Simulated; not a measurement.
ZrP, relaxed from a wurtzite start to space group P6_3/mmc (read at 0.02 Å)

Level of theory: DFT, PBE, scalar-relativistic, no spin polarisation; plane waves to 420 eV with PAW datasets, Γ-centred 10×10×8 mesh, 0.05 eV Gaussian smearing. The datasets are the program's generated set soft_2.

```
Zr P
1.0
     4.46825    0.00000    0.00000
    -2.23413    3.86962    0.00000
     0.00000    0.00000    5.20611
Zr P
2 2
Direct
  0.66667 0.33333 0.06260
  0.33333 0.66667 0.56260
  0.66667 0.33333 0.56260
  0.33333 0.66667 0.06260
```

This is a trial structure; measured cells of the compound in the Crystallography Open Database are in space group Fm-3m (rock salt).

The cell is relaxed to zero pressure at this level.

```
Space group                                           : P6_3/mmc (No. 194)
Volume                                                : 22.50 Å³/atom
Band gap                                              : zero (metallic)
Density of states at the Fermi level                  : 0.67 states/(eV·atom)
Formation energy from the elements (0 K, uncorrected) : -1.13 eV/atom
Pressure derivative B0′                               : 4.1
```

(1) Fill in the Bader charges (PBE).

(2) Fill in the bulk modulus (Birch–Murnaghan) (PBE).

Answers:

(1) Zr 1.61; P -1.61 e.

(2) 104 GPa.

A formal count (Zr⁴⁺, P³⁻) leaves 1 electron a formula unit beyond the anions' closed shells. It goes into the bands above the anion p states, which fits the metal found.

Wall-clock times with 4 atoms in the input, where recorded: PBE fixed-volume relaxation (7 runs), 12 to 17 s each; PBE single point, 35 s. They ran on 2 threads of Arm Neoverse V2. Launch command: `dft run input.yaml --threads 2 --pin off --max-ram 2662MiB --backend cpu --events-out ev --progress --plain --runs-dir out`. This isn't a like-for-like benchmark. The hosts were shared, and the program was a development build.
